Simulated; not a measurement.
Molecular dynamics on a 1×1×1 supercell (4 atoms) of LuAlN2 (ordering on rocksalt), relaxed with r2SCAN. Forces come from PBE: Langevin thermostat and barostat (NPT), 1700 K, steps of 2 fs. Spin polarisation is off, nuclei are classical, and the run is far too short for thermal averages. The structure comes from a prototype and may be hypothetical.

```yaml
crystal:
  lattice:
    - [1.570021085, 0.9064520961, 5.0619872435]
    - [-1.570021085, 0.9064520961, 5.0619872435]
    - [0.0, -1.8129041922, 5.0619872435]
  atoms:
    - { symbol: Al, position: [1.0, 0.0, 0.0] }
    - { symbol: Lu, position: [0.5, 0.5, 0.5] }
    - { symbol: "N", position: [0.2595166145, 0.2595166145, 0.2595166145] }
    - { symbol: "N", position: [0.7404833855, 0.7404833855, 0.7404833855] }
kpoints:
  mp_grid: { grid: [6, 6, 6] }
hamiltonian:
  xc: pbe
scf:
  occupations: { method: fermi_dirac, width: 0.146 }
md:
  ensemble: npt_langevin
  temperature: 1700
  timestep: 2.0
  n_steps: 20
  initial_velocities: maxwell_boltzmann
  seed: 7320
```

Run as `dft run input.yaml --threads 4 --pin off --max-ram 3686MiB --backend cpu --events-out ev --progress --plain --runs-dir out`.

Problem. It ran on 4 threads of Arm Neoverse V1, on a shared host, load about 0.9 per core. About how long did it take, and how much host memory at the peak?

Solution. About 81 s, with a peak of 0.53 GiB.

Problem. How do temperature and energy develop?

Solution. The temperature starts at 1275 K, is lowest at step 9 (407 K, 18 fs) and ends at 686 K. The thermostat hasn't had time to restore it. The atoms start on their lattice sites with kinetic energy alone, so much of it first passes into potential energy. The first value is 3/4 of the setting, since velocities are drawn without the motion of the centre of mass and T is counted over all atoms.
```
step  t (fs)  T (K)  free energy F from step 0 (meV/atom)  kinetic energy (meV/atom)  pressure (GPa)  volume (Å³/atom)  largest force (eV/Å)
   0       0   1275                                   0.0                      164.8            5.89             10.81                  0.06
   1       2   1160                                   4.0                      150.0            6.16             10.80                  0.48
   2       4   1261                                  15.3                      163.0            7.10             10.79                  0.94
   3       6    990                                  32.7                      128.0            7.82             10.79                  1.41
   4       8    915                                  54.5                      118.3            8.97             10.78                  1.88
   5      10    817                                  80.6                      105.6           10.18             10.77                  2.38
   6      12    513                                 105.1                       66.3           11.01             10.77                  2.82
   7      14    541                                 122.8                       69.9           12.01             10.76                  3.14
   8      16    462                                 131.3                       59.7           12.39             10.75                  3.29
   9      18    407                                 130.8                       52.7           12.40             10.75                  3.26
  10      20    581                                 124.1                       75.2           12.40             10.74                  3.09
  11      22    771                                 111.2                       99.7           11.94             10.75                  2.72
  12      24    758                                  99.1                       98.0           11.16             10.75                  2.30
  13      26    927                                  88.7                      119.9           10.64             10.75                  1.92
  14      28    936                                  79.9                      121.0            9.88             10.76                  1.59
  15      30   1261                                  74.6                      163.0            9.67             10.76                  1.34
  16      32   1425                                  72.6                      184.2            9.48             10.77                  1.35
  17      34   1434                                  76.8                      185.3            9.41             10.77                  1.49
  18      36   1084                                  88.9                      140.1            9.26             10.78                  1.69
  19      38    961                                 104.6                      124.2            9.73             10.79                  1.86
  20      40    686                                 120.2                       88.7           10.17             10.79                  1.95
```

Positions (Å) and forces (eV/Å) at step 20:
```
cell (Å): 1.569 0.906 5.059; -1.569 0.906 5.059; 0.000 -1.812 5.059
Al   1.678   0.717   5.004     0.535   0.397   1.371
Lu  -0.047   0.035   7.603     0.939  -0.963  -1.191
N    0.201   0.059   3.925    -1.536  -0.976  -0.706
N    0.143  -0.240  11.141     0.062   1.542   0.525
```
